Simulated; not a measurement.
An input:

```yaml
crystal:
  lattice:
    - [0.0, 2.426494615, 2.426494615]
    - [2.426494615, 0.0, 2.426494615]
    - [2.426494615, 2.426494615, 0.0]
  atoms:
    - { symbol: Co, position: [0.125, 0.125, 0.125], spin: 1.7 }
    - { symbol: Co, position: [0.875, 0.875, 0.875], spin: 1.7 }
hamiltonian:
  xc: lda
  pseudopotentials:
    kind: paw
    paw:
      Co: "pseudopotentials/Co.paw"
basis:
  ecutwfc: 420
  fft_grid_basis: typed
kpoints:
  mp_grid: { grid: [13, 13, 13], shift: [0, 0, 0] }
magnetization:
  spin_polarized: true
scf:
  occupations: { method: fermi_dirac, width: 0.05 }
  lower_state_search: "off"
output:
  stress: true
  write_density: true
  write_potential: true
  elf: true
  volumetric_format: npy
```

Terminal output

```
Warning: the record states the generating functional pbe (its physics header spells it `PBE`), which answers neither for hamiltonian.xc's functional nor for the lda family's — results may be inconsistent (PPs are generated against a specific XC)
Engine: dft, aarch64-unknown-linux-gnu
Pseudopotentials: kind: paw
Pseudopotential: Co, paw, valence charge 17, recommended cutoff 420 eV (normal) 
Functional definition: SPW92
  exchange = slater_x
  correlation = pw_c
Crystal: 2 atoms, lattice volume = 28.574 Å³
Basis set: ecut = 420 eV, 537 PW (Γ)
Bands: 23, of which v1, the nominal top of the filled ones, is band 17 counted from 1 (16 counted from 0)
Symmetry: 48 space group operations
Space group: Fd-3m (ITA 227), of the structure as read, at distance tolerance 3.1e-5 Å
Magnetic group: BNS 227.128 (UNI 1630), of the structure as read, at distance tolerance 3.1e-5 Å
k-points: 84 of 2197
Non-local potential: Co, projectors of the file, l = 0: 3, l = 1: 2, l = 2: 3, l = 3: 1
PAW form: soft (Blöchl's): semilocal exchange-correlation on the pseudo side does not see the compensation charge
PAW frozen core: Co, regenerated for the run's functional, and the local potential with it (the file was generated under x = pbe(κ = 0.804, μ = 0.2195149727645171), c = pbe(β = 0.06672455060314922))
PAW one-centre angular grid: Co, 590 points (default); XC on 64 Gauss nodes
Initial density: superposition of atomic densities (chi_scale 0.1, normalization cell)
Starting moments: Σ|m| = 3.4 μB on 2 of 2 sites
Initial wavefunctions: pseudopotential atomic-orbital guess
Functional: x = slater, c = lda
SCF iter   1: F=—  HF=-10122.857126 eV  |F-HF|=—  |Δ(HF+E_count)|=         —  Δρ=4.04e-2 (↑2.89e-2 ↓4.04e-2)  dr2=1.22e0  dr2_m=7.97e-2  M=2.773 μB ∫|m|=2.790 μB  β_m=0.30  ethr=3.10e-3  ⟨swp⟩=5.4  Hψ=15051  notcnv=0
spin=Collinear: Kerker preconditioning applied to the charge; magnetization (m = ρ↑ − ρ↓) channel mixes plain (no charge-response kernel on spin).
SCF iter   2: F=—  HF=-10122.748482 eV  |F-HF|=—  |Δ(HF+E_count)|=   1.09e-1  Δρ=2.93e-2 (↑2.29e-2 ↓2.93e-2)  dr2=4.41e-1  dr2_m=9.31e-2  M=2.610 μB ∫|m|=2.637 μB  β_m=0.30  ethr=3.10e-3  ⟨swp⟩=2.0  Hψ=6041  notcnv=0  defer=78
SCF iter   3: F=—  HF=-10122.676505 eV  |F-HF|=—  |Δ(HF+E_count)|=   7.20e-2  Δρ=2.35e-2 (↑2.14e-2 ↓2.35e-2)  dr2=1.95e-1  dr2_m=9.40e-2  M=2.502 μB ∫|m|=2.541 μB  β_m=0.30  ethr=1.30e-3  ⟨swp⟩=2.0  Hψ=4318  notcnv=0  defer=78
SCF iter   4: F=—  HF=-10122.607491 eV  |F-HF|=—  |Δ(HF+E_count)|=   6.90e-2  Δρ=2.07e-2 (↑2.07e-2 ↓1.93e-2)  dr2=6.73e-3  dr2_m=1.02e-1  M=2.391 μB ∫|m|=2.438 μB  β_m=0.30  ethr=5.74e-4  ⟨swp⟩=2.4  Hψ=6362  notcnv=0  defer=78
SCF iter   5: F=—  HF=-10122.624162 eV  |F-HF|=—  |Δ(HF+E_count)|=   1.67e-2  Δρ=2.33e-2 (↑2.33e-2 ↓1.91e-2)  dr2=6.98e-3  dr2_m=1.16e-1  M=2.278 μB ∫|m|=2.333 μB  β_m=0.30  ethr=1.98e-5  ⟨swp⟩=2.3  Hψ=7758  notcnv=0  defer=70
SCF iter   6: F=—  HF=-10122.641138 eV  |F-HF|=—  |Δ(HF+E_count)|=   1.70e-2  Δρ=2.12e-2 (↑2.12e-2 ↓2.10e-2)  dr2=2.25e-4  dr2_m=1.17e-1  M=2.177 μB ∫|m|=2.240 μB  β_m=0.30  ethr=1.98e-5  ⟨swp⟩=2.0  Hψ=7588  notcnv=0  defer=70
...
SCF iter  23: F=—  HF=-10122.747142 eV  |F-HF|=—  |Δ(HF+E_count)|=   3.89e-4  Δρ=4.65e-4 (↑4.01e-4 ↓4.65e-4)  dr2=6.10e-5  dr2_m=7.33e-6  M=0.511 μB ∫|m|=0.518 μB  β_m=0.85  ethr=1.10e-7  ⟨swp⟩=2.9  Hψ=8017  notcnv=0  defer=20
SCF iter  24: F=—  HF=-10122.747146 eV  |F-HF|=—  |Δ(HF+E_count)|=   4.18e-6  Δρ=2.29e-4 (↑2.29e-4 ↓1.41e-4)  dr2=1.70e-5  dr2_m=2.51e-6  M=0.530 μB ∫|m|=0.538 μB  β_m=0.93  ethr=1.10e-7  ⟨swp⟩=2.0  Hψ=5397  notcnv=0  defer=20
SCF iter  25: F=—  HF=-10122.747148 eV  |F-HF|=—  |Δ(HF+E_count)|=   1.53e-6  Δρ=8.62e-5 (↑8.62e-5 ↓1.78e-5)  dr2=1.96e-6  dr2_m=3.85e-7  M=0.527 μB ∫|m|=0.535 μB  β_m=0.84  ethr=5.00e-8  ⟨swp⟩=1.6  Hψ=4966  notcnv=0  defer=20
SCF iter  26: F=—  HF=-10122.747148 eV  |F-HF|=—  |Δ(HF+E_count)|=   2.10e-7  Δρ=3.26e-5 (↑1.10e-5 ↓3.26e-5)  dr2=2.01e-7  dr2_m=4.62e-8  M=0.526 μB ∫|m|=0.534 μB  β_m=0.92  ethr=5.76e-9  ⟨swp⟩=2.6  Hψ=6399  notcnv=0  defer=20
iter 27 did not close the SCF: its close was put off for a magnetic moment that had not settled (scf_convergence_deferred on its scf_iter line)
SCF iter  27: F=-10122.747148 eV  HF=-10122.747148 eV  |F-HF|=4.53e-10  |Δ(HF+E_count)|=   6.63e-8  Δρ=2.69e-6 (↑2.69e-6 ↓2.08e-6)  dr2=3.18e-9  dr2_m=9.86e-10  M=0.524 μB ∫|m|=0.532 μB  β_m=0.96  ethr=2.94e-10  ⟨swp⟩=6.1  Hψ=23467  notcnv=0
SCF iter  28: F=-10122.747148 eV  HF=-10122.747148 eV  |F-HF|=5.78e-10  |Δ(HF+E_count)|=   1.07e-9  Δρ=1.26e-6 (↑8.63e-7 ↓1.26e-6)  dr2=1.01e-9  dr2_m=1.29e-11  M=0.524 μB ∫|m|=0.532 μB  ethr=9.36e-12  ⟨swp⟩=4.5  Hψ=18950  notcnv=0
SCF 1 converged in 28 iterations: F = -10122.747148 eV  dr2 = 1.01e-9
SCF converged after 28 iterations
Magnetization: 0.5239 μB (17.2619 up, 16.7381 down)
Absolute magnetization: 0.5323 μB (∫|ρ↑−ρ↓|, with the PAW one-centre terms)
Spin contamination: 0.0018 ħ² per cell (⟨S²⟩ above its minimum at these occupations)
Per-site moments (μB) at R_I (Å): [(0.2545429281859539, 0.8668299662286579), (0.25454292818595414, 0.8668299662286579)]
Free energy (F): -10122.747148 eV
Harris-Foulkes:  -10122.747148 eV  (|F-HF|=5.78e-10)
Internal energy: -10122.714691 eV  (E = F + TS)
E sigma→0 (E₀):  -10122.730919 eV
Entropy (-TS):   -0.032457 eV (-16.228 meV/atom)
Fermi energy:    12.768505 eV
--- Per-component energies (eV) ---
  E_band       = -686.173172
  E_kinetic    = 914.567657
  E_local      = -7108.837549  (includes V_loc(G=0)·N_el)
  E_nonlocal   = 923.216299
  E_hartree    = 2991.558354
  E_xc         = -313.952039
  E_vxc        = -407.556533  (∫ρ·V_xc dr)
  E_paw        = -2910.858868  (= ΣΔE_a)
  E_vpaw       = -990.683129  (= ΣTr[D̂ρ^β])
  E_aug_tail   = 0.000076  (compensation charges beyond the density's cutoff)
  E_ewald      = -4619.245122
  E_core_change = 0.836501  (= ΣΔE_core)
  E_smearing   = -0.032457  (= −TS)
  E_closure    = 0.000000  (closes the sum)
  Σ components = -10122.747148   (vs F -10122.747148, Δ=0.00e0)
--- Stress (GPa, compression-positive) ---
       -5.757656       0.000000       0.000000
        0.000000      -5.757656       0.000000
        0.000000       0.000000      -5.757656
  P = ⅓ Tr σ = -5.7577 GPa (-57.577 kbar)
--- Band table (eV; the first three rows and the last of 168) ---
  k-point 0 ↑: bands = ["-81.9764", "-81.6843", "-45.7707", "-45.7707", "-45.7707", "-45.3124", "-45.3124", "-45.3124", "5.6003", "9.4443", "9.4443", "9.6211", "9.6211", "9.6211", "11.5178", "11.5178", "11.5178", "12.9656", "12.9656", "26.3180", "26.3180", "26.3180", "26.5715"]
  k-point 1 ↑: bands = ["-81.9732", "-81.6874", "-45.7738", "-45.7738", "-45.7701", "-45.3136", "-45.3093", "-45.3093", "5.7210", "9.3640", "9.3640", "9.6271", "9.7304", "9.7304", "11.4643", "11.5110", "11.5110", "12.9645", "12.9645", "24.0800", "25.4553", "25.4553", "27.4141"]
  k-point 2 ↑: bands = ["-81.9639", "-81.6965", "-45.7823", "-45.7823", "-45.7685", "-45.3171", "-45.3010", "-45.3010", "6.0763", "9.2796", "9.2796", "9.6507", "9.8836", "9.8836", "11.3124", "11.5091", "11.5091", "12.9571", "12.9571", "21.6590", "24.6047", "24.6047", "26.9903"]
  k-point 83 ↓: bands = ["-81.5370", "-81.5106", "-45.5824", "-45.5739", "-45.2796", "-45.2223", "-44.9228", "-44.9155", "8.9331", "8.9748", "10.1765", "10.2000", "10.6730", "10.8181", "11.1001", "11.3532", "13.3881", "13.4065", "14.6098", "15.5720", "15.9343", "16.6394", "27.2841"]
```

The run behind this (2 atoms in its input) took 8.1 s (wall time) on 2 threads (processor not recorded). The program was a development build.
